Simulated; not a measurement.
TiTe: single point with PBE+U

The system is TiTe.

```
Ti Te
1.0
     0.00000    3.05007    3.05007
     3.05007    0.00000    3.05007
     3.05007    3.05007    0.00000
Ti Te
1 1
Direct
  0.50000 0.50000 0.50000
  0.00000 0.00000 0.00000
```

The cell comes from a database or a generator and needn't be the stable form of this composition.

```yaml
Program: an electronic-structure code
Task: single point
Functional: PBE
Potentials_or_basis: built-in PAW
Cutoff: "420 eV (not typed: the program's choice for these potentials)"
k_mesh: 8 × 8 × 8
Occupations: fermi-dirac, width 0.05 eV
Spin: no spin polarisation
Hubbard_terms: Ti d U = 6 eV
```

| Property | Result |
| --- | --- |
| Pressure | -5.9 GPa |
| Band gap on the k mesh | none (metal or under the smearing width) |

Levels at points of the mesh, in eV from the Fermi level:
```csv
k point,band 12,band 13,band 14,band 15,band 16,band 17
"(0.00, 0.00, 0.00)",-1.51,-1.51,-0.49,-0.49,-0.49,1.11
"(0.00, 0.00, -0.50)",-2.70,-2.70,0.23,0.23,0.24,1.90
"(0.00, -0.50, -0.50)",-3.01,-3.01,-1.19,0.31,0.33,0.33
```

Eigenvalues of the final occupation matrices:
```
  site  spin  trace               eigenvalues
site 1     1   1.31  0.11 0.11 0.36 0.36 0.36
```

It took 2.1 s on 2 threads of Arm Neoverse V2, on a shared host, peak memory 0.36 GiB.

Caveat: U without spin polarisation on a metal has little footing; the U is typed as a test and isn't derived for this compound. Spin-orbit coupling is left out, which matters for the levels of Te.
